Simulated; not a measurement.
input.yaml

```yaml
crystal:
  lattice:
    - [-1.1488688254, 1.1488688254, 1.1488688254]
    - [1.1488688254, -1.1488688254, 1.1488688254]
    - [1.1488688254, 1.1488688254, -1.1488688254]
  atoms:
    - { symbol: C, position: [0.0, 0.0, 0.0] }
hamiltonian:
  xc: lda
  pseudopotentials:
    kind: paw
    paw:
      C: "pseudopotentials/C.paw"
basis:
  ecutwfc: 420
  fft_grid_basis: typed
kpoints:
  mp_grid: { grid: [21, 21, 21], shift: [0, 0, 0] }
magnetization:
  spin_polarized: false
scf:
  occupations: { method: fermi_dirac, width: 0.1 }
  lower_state_search: "off"
output:
  stress: true
```

Terminal output

```
Warning: the record states the generating functional pbe (its physics header spells it `PBE`), which answers neither for hamiltonian.xc's functional nor for the lda family's — results may be inconsistent (PPs are generated against a specific XC)
Engine: dft, aarch64-unknown-linux-gnu
Pseudopotentials: kind: paw
Pseudopotential: C, paw, valence charge 4, recommended cutoff 420 eV (normal) 
Functional definition: SPW92
  exchange = slater_x
  correlation = pw_c
Crystal: 1 atoms, lattice volume = 6.066 Å³
Basis set: ecut = 420 eV, 135 PW (Γ)
Bands: 6, of which v1, the nominal top of the filled ones, is band 2 counted from 1 (1 counted from 0)
Symmetry: 48 space group operations
Space group: Im-3m (ITA 229), of the structure as read, at distance tolerance 1.8e-5 Å
k-points: 286 of 9261
Non-local potential: C, projectors of the file, l = 0: 2, l = 1: 2, l = 2: 1
PAW form: soft (Blöchl's): semilocal exchange-correlation on the pseudo side does not see the compensation charge
PAW frozen core: C, regenerated for the run's functional, and the local potential with it (the file was generated under x = pbe(κ = 0.804, μ = 0.2195149727645171), c = pbe(β = 0.06672455060314922))
PAW one-centre angular grid: C, 110 points (default); XC on 64 Gauss nodes
Initial density: superposition of atomic densities (neutral atoms: chi_scale 0, normalization atom), corrected by the library's trained network
Initial wavefunctions: pseudopotential atomic-orbital guess
Functional: x = slater, c = lda
SCF iter   1: F=—  HF=-238.634272 eV  |F-HF|=—  |Δ(HF+E_count)|=         —  Δρ=3.67e-3  dr2=1.70e-4  ethr=1.77e-3  ⟨swp⟩=4.9  Hψ=13195  notcnv=0
SCF iter   2: F=—  HF=-238.634243 eV  |F-HF|=—  |Δ(HF+E_count)|=   2.91e-5  Δρ=1.94e-3  dr2=5.51e-5  ethr=4.25e-6  ⟨swp⟩=1.1  Hψ=4045  notcnv=0
SCF iter   3: F=—  HF=-238.634265 eV  |F-HF|=—  |Δ(HF+E_count)|=   2.29e-5  Δρ=3.33e-4  dr2=3.90e-6  ethr=1.38e-6  ⟨swp⟩=1.3  Hψ=1751  notcnv=0
SCF iter   4: F=—  HF=-238.634264 eV  |F-HF|=—  |Δ(HF+E_count)|=   1.32e-6  Δρ=1.17e-4  dr2=4.86e-7  ethr=9.75e-8  ⟨swp⟩=1.5  Hψ=1949  notcnv=0
iter 5 did not close the SCF: its close was put off for the readings that it lacked (scf_convergence_deferred on its scf_iter line)
SCF iter   5: F=-238.634264 eV  HF=-238.634264 eV  |F-HF|=9.93e-10  |Δ(HF+E_count)|=   2.03e-7  Δρ=7.26e-6  dr2=1.82e-9  ethr=1.22e-8  ⟨swp⟩=2.0  Hψ=2225  notcnv=0
SCF iter   6: F=-238.634264 eV  HF=-238.634264 eV  |F-HF|=1.22e-12  |Δ(HF+E_count)|=  8.45e-10  Δρ=3.14e-7  dr2=2.84e-12  ethr=4.54e-11  ⟨swp⟩=1.0  Hψ=4777  notcnv=0
SCF 1 converged in 6 iterations: F = -238.634264 eV  dr2 = 2.84e-12
SCF converged after 6 iterations
Free energy (F): -238.634264 eV
Harris-Foulkes:  -238.634264 eV  (|F-HF|=1.22e-12)
Internal energy: -238.623360 eV  (E = F + TS)
E sigma→0 (E₀):  -238.628812 eV
Entropy (-TS):   -0.010904 eV (-10.904 meV/atom)
Fermi energy:    13.023792 eV
--- Per-component energies (eV) ---
  E_band       = 21.263934
  E_kinetic    = 82.190905
  E_local      = -34.768748  (includes V_loc(G=0)·N_el)
  E_nonlocal   = 29.076373
  E_hartree    = 4.168725
  E_xc         = -47.046897
  E_vxc        = -58.421769  (∫ρ·V_xc dr)
  E_paw        = -89.853447  (= ΣΔE_a)
  E_vpaw       = -5.150277  (= ΣTr[D̂ρ^β])
  E_aug_tail   = 0.000002  (compensation charges beyond the density's cutoff)
  E_ewald      = -182.453106
  E_core_change = 0.062833  (= ΣΔE_core)
  E_smearing   = -0.010904  (= −TS)
  E_closure    = 0.000000  (closes the sum)
  Σ components = -238.634264   (vs F -238.634264, Δ=0.00e0)
--- Stress (GPa, compression-positive) ---
        9.351562      -0.000000       0.000000
        0.000000       9.351562       0.000000
        0.000000       0.000000       9.351562
  P = ⅓ Tr σ = 9.3516 GPa (93.516 kbar)
```

Run time: the run behind this took 0.49 s of wall time on 2 threads of Arm Neoverse V2. The host was shared, so the time is rough. The program was a development build.
